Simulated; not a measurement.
# What strain does to SrTe (rocksalt)

Rocksalt SrTe, relaxed with r2SCAN. The symmetry is Fm-3m (No. 225, cubic); a = 6.706 Å in the conventional setting, 37.69 Å³ an atom. Sr has 6 Te at 3.35 Å; Te has 6 Sr at 3.35 Å.

The axes x, y and z are those of this cell:
```
Sr Te
1.0
     0.00000    3.35276    3.35276
     3.35276    0.00000    3.35276
     3.35276    3.35276    0.00000
Sr Te
1 1
Direct
  0.00000 0.00000 0.00000
  0.50000 0.50000 0.50000
```

Unstrained: The PBE gap is indirect, 1.769 eV (Γ to X), below the direct gap of 2.491 eV at X. r2SCAN gives an indirect gap of 2.170 eV, from Γ to X; the least direct gap is 2.908 eV at X. HSE06 gives an indirect gap of 2.492 eV, from Γ to X; the least direct gap is 3.295 eV at X. Meshes: PBE 6×6×6, r2SCAN 6×6×6, HSE06 4×4×4. Strains are changes of length per length. After each strain the atoms were relaxed again with r2SCAN within the symmetry that the strain leaves, so tilts or polar shifts that break it weren't tested; points keep the names that they have in the unstrained zone. Calculated for a static, non-magnetic cell.

Changes of the least gap in eV (an overlap counts as a negative gap):
```
                                                      strain  volume change (%)  space group     PBE  r2SCAN   HSE06  G0W0@PBE (mesh)  energy rise, r2SCAN (meV/atom)
                            isotropic -2.0 % on every length               -5.9        Fm-3m  -0.159  -0.158  -0.168            -0.20                            16.0
                                 uniaxial -5.0 % along [111]               -5.0         R-3m  -0.298  -0.305  -0.317            -0.34                            17.4
                                     uniaxial +5.0 % along z               +5.0       I4/mmm  +0.104  +0.101  +0.113            +0.12                            19.6
epitaxial +0.5 % in the xy plane, free normal strain -0.12 %               +0.9       I4/mmm  +0.017  +0.016  +0.018            +0.02                             0.5
                            isotropic +1.0 % on every length               +3.0        Fm-3m  +0.070  +0.070  +0.074            +0.09                             3.5
```
Unstrained, G0W0@PBE with 314 empty bands, a screening cutoff of 150 eV and a 4×4×4 mesh gives 2.90 eV on its mesh; the band count follows the volume. No extrapolation in bands, cutoff or mesh was made for G0W0.

Isotropic -2.0 % on every length. HSE06: the gap goes from 2.492 to 2.324 eV (-0.168 eV). Stress change with r2SCAN, compression positive: xx +2.41, yy +2.41, zz +2.41 GPa. For HSE06, dE_g/d ln V = 2.8 eV over this step.

Uniaxial -5.0 % along [111], other directions held. HSE06: the gap goes from 2.492 to 2.175 eV (-0.317 eV); with r2SCAN the top three valence levels at Γ, degenerate before, become 1+2 from the top over 244 meV. Stress change with r2SCAN, compression positive: xx +1.96, yy +1.96, zz +1.96, xy +0.51, xz +0.51, yz +0.51 GPa.

Uniaxial +5.0 % along z, other directions held. HSE06: the gap goes from 2.492 to 2.605 eV (+0.113 eV); with r2SCAN the top three valence levels at Γ, degenerate before, become 2+1 from the top over 28 meV. Stress change with r2SCAN, compression positive: xx -0.53, yy -0.53, zz -3.01 GPa.

Epitaxial +0.5 % in the xy plane, free normal strain -0.12 %. HSE06: the gap goes from 2.492 to 2.510 eV (+0.018 eV). Stress change with r2SCAN, compression positive: xx -0.44, yy -0.44, zz -0.01 GPa.

Isotropic +1.0 % on every length. HSE06: the gap goes from 2.492 to 2.566 eV (+0.074 eV). Stress change with r2SCAN, compression positive: xx -0.98, yy -0.98, zz -0.98 GPa. For HSE06, dE_g/d ln V = 2.5 eV over this step.

No spin-orbit coupling is included; it can move band edges with weight on the heavy atoms by tenths of an eV.

The meshes of the hybrids are coarse, so their gaps aren't converged to the digits shown.

The splittings at Γ are without spin-orbit coupling, which regroups them where it is of like size or larger.

Run times: 24 timed runs behind this (inputs of 2 atoms) needed 1.1 s to 2.3 min of wall time each (median 16 s), on 2 threads of Arm Neoverse V1. Of these: PBE single point (6 runs), 1.1 to 1.8 s each; r2SCAN single point (6 runs), 2.8 to 4.6 s each; HSE06 single point (6 runs), 28 to 35 s each. Launch command: `dft run input.yaml --threads 2 --pin off --max-ram 2211MiB --backend cpu --events-out ev --progress --plain --runs-dir out`. Each time covers all that its run computed. The hosts were shared with other jobs. The program was a development build.
